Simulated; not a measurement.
Theory: DFT PBE, scalar-relativistic, plane waves, PAW. All cells share a 420 eV cutoff and Γ-centred k meshes spaced at most about 0.3 Å⁻¹ (about 0.25 or finer for metals, 2π included). Spin is collinear in cells that carry moments; the others ran without spin or lost their moments.

Temperature and zero-point effects are left out.

Question: Which of these relaxed structures of Nb₂Te₂S is the lowest in energy?
A.
(no moments)
```xyz
5
Lattice="3.1876 -5.4824 0.0000 3.1876 5.4824 0.0000 0.0000 0.0000 4.3645" Properties=species:S:1:pos:R:3 pbc="T T T"
Nb    5.1936    0.0000    0.0000
Nb    1.1817    0.0000    0.0000
Te    1.5938    2.7412    0.0000
Te    1.5938   -2.7412    0.0000
S     0.0000    0.0000    2.1822
```

B.
(no moments)
```xyz
5
Lattice="1.8712 1.0803 10.2026 -1.8712 1.0803 10.2026 0.0000 -2.1607 10.2026" Properties=species:S:1:pos:R:3 pbc="T T T"
Nb    0.0000    0.0000   19.2240
Nb    0.0000    0.0000   11.3837
Te    0.0000    0.0000    7.1034
Te    0.0000    0.0000   23.5043
S     0.0000    0.0000    0.0000
```

C.
(no moments)
```xyz
5
Lattice="-2.3422 2.3422 5.6094 2.3422 -2.3422 5.6094 2.3422 2.3422 -5.6094" Properties=species:S:1:pos:R:3 pbc="T T T"
Nb    0.0000    0.0000    6.8599
Nb    0.0000    0.0000    4.3590
Te    0.0000    2.3422    2.8047
Te    2.3422    0.0000    2.8047
S     0.0000    0.0000    0.0000
```

D.
(parallel moments up to 0.6 μB)
```xyz
5
Lattice="-2.3871 2.3871 5.5986 2.3871 -2.3871 5.5986 2.3871 2.3871 -5.5986" Properties=species:S:1:pos:R:3 pbc="T T T"
Nb    0.0000    2.3871    2.7993
Nb    2.3871    0.0000    2.7993
Te    0.0000    0.0000    4.1074
Te    0.0000    0.0000    7.0898
S     0.0000    0.0000    0.0000
```

Answer: B. The next of these, A, lies 0.64 eV/atom higher. Forms: B R-3m; A Cmmm; D I4/mmm; C I4/mmm. Counting S or Te atoms around Nb (for each partner element, those within 1.25 times its shortest distance or 1.15 times the sum of covalent radii, where it is the nearest in units of that sum or under 1.3): B has Nb 6; A has Nb 4; D has Nb 4; C has Nb 4. D holds Te–Te pairs (shortest 2.98 Å) (bonds between like non-metal atoms; other contacts aren't counted). All come from invented guesses. The lowest form computed isn't among them: it has space group P-3m1 (No. 164), 27.3 Å³/atom and lies 61 meV/atom below the best shown.

For metals, differences of a few meV/atom aren't resolved. Weakly bound directions are ill-defined at this level, which has no dispersion term (R-3m), and this can change margins and order among such cells. These runs have no spin–orbit coupling, which can matter for Te. Another magnetic order may lie lower. Cells relaxed within their symmetry can be saddle points. Some types were kept out of the candidates beforehand, so the set may lack a known form.
